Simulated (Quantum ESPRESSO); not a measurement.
# SrO (Fm-3m): modes at Γ and the response to a field, part 3 of 4

Which modes does SrO (Fm-3m) have at the zone centre?

Quantum ESPRESSO 7.5; DFT LDA, scalar-relativistic, plane waves, PseudoDojo norm-conserving pseudopotentials.

So far. Step 6 (Modes with the sum rule): The rule moves no optical mode by more than 0.1 cm⁻¹. Step 7 (The LO-TO splitting (1 0 0)): The field moves one mode, from 217 to 474 cm⁻¹; the others stay.

The database entry behind the starting cell differs from later determinations by our own check (about 0.5 % short), so it need not match the best structure at ambient conditions.

## 9. Zone-centre response, volume × 0.94

It starts from a fresh copy of the ground state of step 8.

Input file ph.in:

```
phonons
&INPUTPH
  prefix = 'x'
  outdir = './tmp'
  fildyn = 's.dyn'
  tr2_ph = 1.0d-18
  epsil  = .true.
/
0.000000000000 0.000000000000 0.000000000000
```

On the command line:

```bash
$ OMP_NUM_THREADS=1 mpirun -n 4 ph.x -nk 4 -in ph.in > ph.out
```

The program printed:

```text
[banners, grids, parts of the stress and lines that vanish by symmetry left out]
[banner, memory and clock lines left out]
Program PHONON v.7.5

     ./tmp/x.save/

     IMPORTANT: XC functional enforced from input :
     Exchange-correlation= PW
                           (   1   4   0   0   0   0   0)
     Any further DFT definition will be discarded
     Please, verify this is what you really want

     G-vector sticks info

     Reading collected, re-writing distributed wavefunctions in ./tmp/

     Number and degeneracy of irreps per q-point
       N         xq(1)         xq(2)         xq(3)   N irreps
       1   0.000000000   0.000000000   0.000000000       2
        3   3

     Calculation of q =    0.0000000   0.0000000   0.0000000

     phonons

     bravais-lattice index     =            0
     lattice parameter (alat)  =       6.6246  a.u.
     unit-cell volume          =     205.5742 (a.u.)^3
     number of atoms/cell      =            2
     number of atomic types    =            2
     kinetic-energy cut-off    =      92.0000  Ry
     charge density cut-off    =     368.0000  Ry
     convergence threshold     =      1.0E-18
     beta                      =       0.7000
     number of iterations used =            4
     Exchange-correlation= PW
                           (   1   4   0   0   0   0   0)

     celldm(1)=    6.62462  celldm(2)=    0.00000  celldm(3)=    0.00000
     celldm(4)=    0.00000  celldm(5)=    0.00000  celldm(6)=    0.00000

     crystal axes: (cart. coord. in units of alat)
               a(1) = ( -0.7071  0.0000  0.7071 )
               a(2) = (  0.0000  0.7071  0.7071 )
               a(3) = ( -0.7071  0.7071  0.0000 )

     reciprocal axes: (cart. coord. in units 2 pi/alat)
               b(1) = ( -0.7071 -0.7071  0.7071 )
               b(2) = (  0.7071  0.7071  0.7071 )
               b(3) = ( -0.7071  0.7071 -0.7071 )

     Atoms inside the unit cell:

     Cartesian axes

     site n.  atom      mass           positions (alat units)
        1  Sr     87.6200   tau(    1) = (   -0.70711    0.70711    0.70711  )
        2  O      15.9990   tau(    2) = (    0.00000    0.00000    0.00000  )

     Computing dynamical matrix for
                    q = (   0.0000000   0.0000000   0.0000000 )

     49 Sym.Ops. (with q -> -q+G )

     G cutoff =  409.0821  (  24357 G-vectors)     FFT grid: ( 45, 45, 45)
     number of k points=    29
                       cart. coord. in units 2pi/alat
        k(    1) = (   0.0000000   0.0000000   0.0000000), wk =   0.0039062
        k(    2) = (  -0.0883883   0.0883883  -0.0883883), wk =   0.0312500
        k(    3) = (  -0.1767767   0.1767767  -0.1767767), wk =   0.0312500
        [... further k-points left out ...]

     PseudoPot. # 1 for Sr read from file:
     ./pseudo/Sr.upf
     Pseudo is Norm-conserving + core correction, Zval = 10.0
     Using radial grid of 1812 points,  6 beta functions with:
                l(1) =   0
                l(2) =   0
                l(3) =   1
                l(4) =   1
                l(5) =   2
                l(6) =   2

     PseudoPot. # 2 for O  read from file:
     ./pseudo/O.upf
     Pseudo is Norm-conserving + core correction, Zval =  6.0
     Using radial grid of  926 points,  5 beta functions with:
                l(1) =   0
                l(2) =   0
                l(3) =   1
                l(4) =   1
                l(5) =   2

     Mode symmetry, O_h (m-3m)  point group:

     Electric field:
     Dielectric constant
     Born effective charges as d Force / d E

     Atomic displacements:
     There are    2 irreducible representations

     Representation     1      3 modes -  To be done

     Representation     2      3 modes -  To be done

     Alpha used in Ewald sum =   2.8000

     Electric Fields Calculation

      iter #   1   av.it.:   6.8
      thresh= 1.000E-02 alpha_mix =  0.700 |ddv_scf|^2 =  3.542E-08

      iter #   2   av.it.:  12.5
      thresh= 1.882E-05 alpha_mix =  0.700 |ddv_scf|^2 =  2.053E-09

      iter #   3   av.it.:  12.4
      thresh= 4.531E-06 alpha_mix =  0.700 |ddv_scf|^2 =  4.648E-11

      iter #   4   av.it.:  12.5
      thresh= 6.818E-07 alpha_mix =  0.700 |ddv_scf|^2 =  1.498E-12

      iter #   5   av.it.:  12.1
      thresh= 1.224E-07 alpha_mix =  0.700 |ddv_scf|^2 =  4.120E-14

      iter #   6   av.it.:  12.1
      thresh= 2.030E-08 alpha_mix =  0.700 |ddv_scf|^2 =  1.303E-16

      iter #   7   av.it.:  12.3
      thresh= 1.142E-09 alpha_mix =  0.700 |ddv_scf|^2 =  6.179E-18

      iter #   8   av.it.:  12.5
      thresh= 2.486E-10 alpha_mix =  0.700 |ddv_scf|^2 =  4.305E-21

     End of electric fields calculation

          Dielectric constant in cartesian axis

          (       3.909237563      -0.000000000       0.000000000 )
          (      -0.000000000       3.909237563      -0.000000000 )
          (       0.000000000      -0.000000000       3.909237563 )

          Effective charges (d Force / dE) in cartesian axis without acoustic sum rule applied (asr)

           atom    1  Sr    Mean Z*:        2.52103
      Ex  (        2.52103        0.00000       -0.00000 )
      Ey  (        0.00000        2.52103        0.00000 )
      Ez  (       -0.00000        0.00000        2.52103 )
           atom    2  O     Mean Z*:       -2.52141
      Ex  (       -2.52141        0.00000        0.00000 )
      Ey  (        0.00000       -2.52141       -0.00000 )
      Ez  (        0.00000       -0.00000       -2.52141 )

          Effective charges Sum: Mean:       -0.00038
             -0.00038        0.00000        0.00000
              0.00000       -0.00038       -0.00000
              0.00000       -0.00000       -0.00038

          Effective charges (d Force / dE) in cartesian axis with asr applied:
           atom    1  Sr    Mean Z*:        2.52122
      E*x (        2.52122       -0.00000       -0.00000 )
      E*y (       -0.00000        2.52122        0.00000 )
      E*z (       -0.00000        0.00000        2.52122 )
           atom    2  O     Mean Z*:       -2.52122
      E*x (       -2.52122        0.00000        0.00000 )
      E*y (        0.00000       -2.52122       -0.00000 )
      E*z (        0.00000       -0.00000       -2.52122 )

     Representation #   1 modes #   1   2   3

     Self-consistent Calculation

      iter #   1   av.it.:   7.0
      thresh= 1.000E-02 alpha_mix =  0.700 |ddv_scf|^2 =  5.180E-07

      iter #   2   av.it.:  12.7
      thresh= 7.197E-05 alpha_mix =  0.700 |ddv_scf|^2 =  1.317E-08

      iter #   3   av.it.:  12.9
      thresh= 1.148E-05 alpha_mix =  0.700 |ddv_scf|^2 =  2.352E-10

      iter #   4   av.it.:  12.9
      thresh= 1.534E-06 alpha_mix =  0.700 |ddv_scf|^2 =  5.905E-12

      iter #   5   av.it.:  12.9
      thresh= 2.430E-07 alpha_mix =  0.700 |ddv_scf|^2 =  8.874E-14

      iter #   6   av.it.:  12.6
      thresh= 2.979E-08 alpha_mix =  0.700 |ddv_scf|^2 =  1.496E-16

[...]
End of self-consistent calculation

     Convergence has been achieved

     Representation #   2 modes #   4   5   6

     Self-consistent Calculation

[...]
iter #   2   av.it.:  12.8
      thresh= 6.183E-05 alpha_mix =  0.700 |ddv_scf|^2 =  2.514E-08

      iter #   3   av.it.:  12.7
      thresh= 1.585E-05 alpha_mix =  0.700 |ddv_scf|^2 =  3.658E-10

      iter #   4   av.it.:  12.5
      thresh= 1.913E-06 alpha_mix =  0.700 |ddv_scf|^2 =  3.960E-13

      iter #   5   av.it.:  12.6
      thresh= 6.293E-08 alpha_mix =  0.700 |ddv_scf|^2 =  7.611E-15

      iter #   6   av.it.:  12.7
      thresh= 8.724E-09 alpha_mix =  0.700 |ddv_scf|^2 =  1.465E-16

      iter #   7   av.it.:  12.9
      thresh= 1.210E-09 alpha_mix =  0.700 |ddv_scf|^2 =  3.587E-18

      iter #   8   av.it.:  12.8
      thresh= 1.894E-10 alpha_mix =  0.700 |ddv_scf|^2 =  2.583E-20

     End of self-consistent calculation

     Convergence has been achieved

     Number of q in the star =    1
     List of q in the star:
          1   0.000000000   0.000000000   0.000000000

          Dielectric constant in cartesian axis

          (       3.909237563      -0.000000000       0.000000000 )
          (      -0.000000000       3.909237563      -0.000000000 )
          (       0.000000000      -0.000000000       3.909237563 )

          Effective charges (d Force / dE) in cartesian axis without acoustic sum rule applied (asr)

           atom    1  Sr    Mean Z*:        2.52103
      Ex  (        2.52103        0.00000       -0.00000 )
      Ey  (        0.00000        2.52103        0.00000 )
      Ez  (       -0.00000        0.00000        2.52103 )
           atom    2  O     Mean Z*:       -2.52141
      Ex  (       -2.52141        0.00000        0.00000 )
      Ey  (        0.00000       -2.52141       -0.00000 )
      Ez  (        0.00000       -0.00000       -2.52141 )

          Effective charges Sum: Mean:       -0.00038
             -0.00038        0.00000        0.00000
              0.00000       -0.00038       -0.00000
              0.00000       -0.00000       -0.00038

          Effective charges (d Force / dE) in cartesian axis with asr applied:
           atom    1  Sr    Mean Z*:        2.52122
      E*x (        2.52122       -0.00000       -0.00000 )
      E*y (       -0.00000        2.52122        0.00000 )
      E*z (       -0.00000        0.00000        2.52122 )
           atom    2  O     Mean Z*:       -2.52122
      E*x (       -2.52122        0.00000        0.00000 )
      E*y (        0.00000       -2.52122       -0.00000 )
      E*z (        0.00000       -0.00000       -2.52122 )

     Diagonalizing the dynamical matrix

     q = (    0.000000000   0.000000000   0.000000000 )

 **************************************************************************
     freq (    1) =       0.020999 [THz] =       0.700457 [cm-1]
     freq (    2) =       0.020999 [THz] =       0.700457 [cm-1]
     freq (    3) =       0.020999 [THz] =       0.700457 [cm-1]
     freq (    4) =       7.599251 [THz] =     253.483738 [cm-1]
     freq (    5) =       7.599251 [THz] =     253.483738 [cm-1]
     freq (    6) =       7.599251 [THz] =     253.483738 [cm-1]
 **************************************************************************

     Mode symmetry, O_h (m-3m)  point group:

     freq (   1-   3) =          0.7  [cm-1]   --> T_1u G_15  G_4- I
     freq (   4-   6) =        253.5  [cm-1]   --> T_1u G_15  G_4- I
```

It took 2.2 min on 4 MPI ranks of Arm Neoverse V1, shared host; 8.7 min of CPU time.

This step gave:

| Quantity | Value |
| --- | --- |
| miss of the charge sum rule | 3.80e-4 e |
| largest acoustic frequency at the zone centre before the sum rule | 0.7 cm⁻¹ |
| highest optical zone-centre mode (no LO-TO term) | 253.5 cm⁻¹ |
| lowest optical zone-centre mode | 253.5 cm⁻¹ |
| mean high-frequency dielectric constant | 3.909 |
| largest Born charge in size (third of the trace) | 2.521 e |

Born charge (rows field, columns displacement), before the sum rule (e), principal values of the symmetric part by kind of site:

```csv
atom,atoms with these values,low,middle,high,mean
Sr1,1,2.52,2.52,2.52,2.52
O2,1,-2.52,-2.52,-2.52,-2.52
```

In full for O2:

```
-2.52  0.00  0.00
 0.00 -2.52  0.00
 0.00  0.00 -2.52
```

High-frequency dielectric tensor:

```
3.91 0.00 0.00
0.00 3.91 0.00
0.00 0.00 3.91
```

The highest optical mode without the LO-TO term lies at 253.5 cm⁻¹.

## 10. Ground state, volume × 0.97

Input file scf.in:

```
&CONTROL
  calculation = 'scf'
  prefix      = 'x'
  outdir      = './tmp'
  pseudo_dir  = './pseudo'
  tprnfor     = .true.
  tstress     = .true.
/
&SYSTEM
  ibrav       = 0
  nat         = 2
  ntyp        = 2
  ecutwfc     = 92.0
  occupations = 'fixed'
  nbnd        = 10
/
&ELECTRONS
  conv_thr         = 1.0d-12
  mixing_beta      = 0.7
  electron_maxstep = 100
/
ATOMIC_SPECIES
 Sr     87.6200  Sr.upf
 O      15.9990  O.upf
CELL_PARAMETERS angstrom
    -2.504928304    0.000000000    2.504928304
     0.000000000    2.504928304    2.504928304
    -2.504928304    2.504928304    0.000000000
ATOMIC_POSITIONS crystal
 Sr     0.500000000   0.500000000   0.500000000
 O      0.000000000   0.000000000   0.000000000
K_POINTS automatic
 8 8 8 0 0 0
```

On the command line:

```bash
$ OMP_NUM_THREADS=1 mpirun -n 4 pw.x -nk 4 -in scf.in > scf.out
```

The program printed:

```text
[banners, grids, parts of the stress and lines that vanish by symmetry left out]
[banner, memory and clock lines left out]
Program PWSCF v.7.5

[...]
kinetic-energy cutoff     =      92.0000  Ry
     charge density cutoff     =     368.0000  Ry
     scf convergence threshold =      1.0E-12
[...]
Exchange-correlation= SLA  PW   NOGX NOGC
                           (   1   4   0   0   0   0   0)
[...]
48 Sym. Ops., with inversion, found
[...]
number of k points=    29
[...]
End of self-consistent calculation
[...]
highest occupied, lowest unoccupied level (ev):     8.5167   11.6196
!    total energy              =    -101.82013909 Ry
[...]
convergence has been achieved in  15 iterations
[...]
atom    1 type  1   force =     0.00000000   -0.00000000    0.00000000
     atom    2 type  2   force =     0.00000000   -0.00000000   -0.00000000
     Total force =     0.000000     Total SCF correction =     0.000000
[...]
total   stress  (Ry/bohr**3)                   (kbar)     P=       34.19
[...]
XML data file, charge density, pseudopotentials, collected wavefunctions
```

Wall time 9 s (4 MPI ranks).

This step gave:

```yaml
volume_per_atom: 15.72 Å³
pressure: 3.419 GPa
gap_on_the_k_mesh: 3.103 eV
```

## 11. Linear response at Γ, volume × 0.97

It starts from a fresh copy of the ground state of step 10.

ph.in is that of step 9.

On the command line:

```bash
$ OMP_NUM_THREADS=1 mpirun -n 4 ph.x -nk 4 -in ph.in > ph.out
```

The program printed:

```text
[banners, grids, parts of the stress and lines that vanish by symmetry left out]
[banner, memory and clock lines left out]
Program PHONON v.7.5

[...]
Exchange-correlation= PW
                           (   1   4   0   0   0   0   0)
[...]
kinetic-energy cut-off    =      92.0000  Ry
     charge density cut-off    =     368.0000  Ry
     convergence threshold     =      1.0E-18
[...]
Exchange-correlation= PW
                           (   1   4   0   0   0   0   0)
[...]
q = (   0.0000000   0.0000000   0.0000000 )
     49 Sym.Ops. (with q -> -q+G )
     G cutoff =  417.7403  (  25269 G-vectors)     FFT grid: ( 45, 45, 45)
     number of k points=    29
[...]
Mode symmetry, O_h (m-3m)  point group:
[...]
Dielectric constant
[...]
End of electric fields calculation
          Dielectric constant in cartesian axis
          (       3.883225590      -0.000000000      -0.000000000 )
[...]
Ey  (        0.00000        2.49682       -0.00000 )
      Ez  (        0.00000       -0.00000        2.49682 )
           atom    2  O     Mean Z*:       -2.49715
      Ex  (       -2.49715        0.00000       -0.00000 )
      Ey  (       -0.00000       -2.49715        0.00000 )
      Ez  (       -0.00000        0.00000       -2.49715 )
          Effective charges Sum: Mean:       -0.00034
[...]
Effective charges (d Force / dE) in cartesian axis with asr applied:
           atom    1  Sr    Mean Z*:        2.49699
[...]
atom    2  O     Mean Z*:       -2.49699
[...]
q = (    0.000000000   0.000000000   0.000000000 )
[...]
freq (    1) =      -0.043274 [THz] =      -1.443470 [cm-1]
     freq (    2) =      -0.043274 [THz] =      -1.443470 [cm-1]
     freq (    3) =      -0.043274 [THz] =      -1.443470 [cm-1]
     freq (    4) =       7.044032 [THz] =     234.963625 [cm-1]
     freq (    5) =       7.044032 [THz] =     234.963625 [cm-1]
     freq (    6) =       7.044032 [THz] =     234.963625 [cm-1]
[...]
Mode symmetry, O_h (m-3m)  point group:
     freq (   1-   3) =         -1.4  [cm-1]   --> T_1u G_15  G_4- I
     freq (   4-   6) =        235.0  [cm-1]   --> T_1u G_15  G_4- I
```

Elapsed: 2.2 min, on 4 MPI ranks; 9 min of CPU time.

This step gave:

```yaml
miss_of_the_charge_sum_rule: 3.30e-4 e
largest_acoustic_frequency_at_the_zone_centre_before_the_sum_rule: -1.44 cm⁻¹
highest_optical_zone_centre_mode_no_lo_to_term: 235.0 cm⁻¹
lowest_optical_zone_centre_mode: 235.0 cm⁻¹
mean_high_frequency_dielectric_constant: 3.883
largest_born_charge_in_size_third_of_the_trace: 2.497 e
```

Born charge (rows field, columns displacement), before the sum rule (e), principal values of the symmetric part by kind of site:

```csv
atom,atoms with these values,low,middle,high,mean
Sr1,1,2.50,2.50,2.50,2.50
O2,1,-2.50,-2.50,-2.50,-2.50
```

In full for O2:

```
-2.50  0.00  0.00
 0.00 -2.50  0.00
 0.00  0.00 -2.50
```

The highest optical mode without the LO-TO term lies at 235.0 cm⁻¹, -18.5 from the run before.

## 12. Self-consistent run for the response, volume × 1.03

scf.in, as its differences from that of step 10:

```diff
@@ -25,5 +25,5 @@
 CELL_PARAMETERS angstrom
-    -2.504928304    0.000000000    2.504928304
-     0.000000000    2.504928304    2.504928304
-    -2.504928304    2.504928304    0.000000000
+    -2.555546554    0.000000000    2.555546554
+     0.000000000    2.555546554    2.555546554
+    -2.555546554    2.555546554    0.000000000
 ATOMIC_POSITIONS crystal
```

On the command line:

```bash
$ OMP_NUM_THREADS=1 mpirun -n 4 pw.x -nk 4 -in scf.in > scf.out
```

The program printed:

```text
[banners, grids, parts of the stress and lines that vanish by symmetry left out]
[banner, memory and clock lines left out]
Program PWSCF v.7.5

[...]
kinetic-energy cutoff     =      92.0000  Ry
     charge density cutoff     =     368.0000  Ry
     scf convergence threshold =      1.0E-12
[...]
Exchange-correlation= SLA  PW   NOGX NOGC
                           (   1   4   0   0   0   0   0)
[...]
48 Sym. Ops., with inversion, found
[...]
number of k points=    29
[...]
End of self-consistent calculation
[...]
highest occupied, lowest unoccupied level (ev):     7.8157   10.9702
!    total energy              =    -101.82021954 Ry
[...]
convergence has been achieved in  16 iterations
[...]
atom    1 type  1   force =    -0.00000000   -0.00000000   -0.00000000
     atom    2 type  2   force =    -0.00000000   -0.00000000   -0.00000000
     Total force =     0.000000     Total SCF correction =     0.000000
[...]
total   stress  (Ry/bohr**3)                   (kbar)     P=      -28.93
[...]
XML data file, charge density, pseudopotentials, collected wavefunctions
```

Run time: 9.6 s. Hardware: 4 MPI ranks; 38 s of CPU time.

Read from the output:

```
volume per atom   : 16.69 Å³
pressure          : -2.893 GPa
gap on the k-mesh : 3.155 eV
```

## 13. Zone-centre response, volume × 1.03

It starts from a fresh copy of the ground state of step 12.

ph.in is that of step 11.

On the command line:

```bash
$ OMP_NUM_THREADS=1 mpirun -n 4 ph.x -nk 4 -in ph.in > ph.out
```

The program printed:

```text
[banners, grids, parts of the stress and lines that vanish by symmetry left out]
[banner, memory and clock lines left out]
Program PHONON v.7.5

[...]
Exchange-correlation= PW
                           (   1   4   0   0   0   0   0)
[...]
kinetic-energy cut-off    =      92.0000  Ry
     charge density cut-off    =     368.0000  Ry
     convergence threshold     =      1.0E-18
[...]
Exchange-correlation= PW
                           (   1   4   0   0   0   0   0)
[...]
q = (   0.0000000   0.0000000   0.0000000 )
     49 Sym.Ops. (with q -> -q+G )
     G cutoff =  434.7939  (  26813 G-vectors)     FFT grid: ( 45, 45, 45)
     number of k points=    29
[...]
Mode symmetry, O_h (m-3m)  point group:
[...]
Dielectric constant
[...]
End of electric fields calculation
          Dielectric constant in cartesian axis
          (       3.845955745       0.000000000       0.000000000 )
[...]
Ey  (       -0.00000        2.45687        0.00000 )
      Ez  (       -0.00000       -0.00000        2.45687 )
           atom    2  O     Mean Z*:       -2.45714
      Ex  (       -2.45714       -0.00000       -0.00000 )
      Ey  (       -0.00000       -2.45714        0.00000 )
      Ez  (       -0.00000        0.00000       -2.45714 )
          Effective charges Sum: Mean:       -0.00027
[...]
Effective charges (d Force / dE) in cartesian axis with asr applied:
           atom    1  Sr    Mean Z*:        2.45701
[...]
atom    2  O     Mean Z*:       -2.45701
[...]
q = (    0.000000000   0.000000000   0.000000000 )
[...]
freq (    1) =      -0.008030 [THz] =      -0.267863 [cm-1]
     freq (    2) =      -0.008030 [THz] =      -0.267863 [cm-1]
     freq (    3) =      -0.008030 [THz] =      -0.267863 [cm-1]
     freq (    4) =       5.950999 [THz] =     198.503962 [cm-1]
     freq (    5) =       5.950999 [THz] =     198.503962 [cm-1]
     freq (    6) =       5.950999 [THz] =     198.503962 [cm-1]
[...]
Mode symmetry, O_h (m-3m)  point group:
     freq (   1-   3) =         -0.3  [cm-1]   --> T_1u G_15  G_4- I
     freq (   4-   6) =        198.5  [cm-1]   --> T_1u G_15  G_4- I
```

It took 2.3 min on 4 MPI ranks.

This step gave:

- miss of the charge sum rule: 2.70e-4 e
- largest acoustic frequency at the zone centre before the sum rule: -0.27 cm⁻¹
- highest optical zone-centre mode (no LO-TO term): 198.5 cm⁻¹
- lowest optical zone-centre mode: 198.5 cm⁻¹
- mean high-frequency dielectric constant: 3.846
- largest Born charge in size (third of the trace): 2.457 e

Born charge (rows field, columns displacement), before the sum rule (e), principal values of the symmetric part by kind of site:

```csv
atom,atoms with these values,low,middle,high,mean
Sr1,1,2.46,2.46,2.46,2.46
O2,1,-2.46,-2.46,-2.46,-2.46
```

In full for Sr1:

```
2.46 0.00 0.00
0.00 2.46 0.00
0.00 0.00 2.46
```

The highest optical mode without the LO-TO term lies at 198.5 cm⁻¹, -36.5 from the run before.

[end of part 3 of 4]

[Host names and launcher messages were left out of these logs when they were recorded.]

[Logs are printed without paths, hosts, clocks, repeated set-up lines and the standing remarks that a program may print on its own settings, such as how far it seeks lower states.]

[Hosts, paths, dates, database ids (printed as entryN), source tags and the programs' standing remarks are cut or masked in the printed files.]
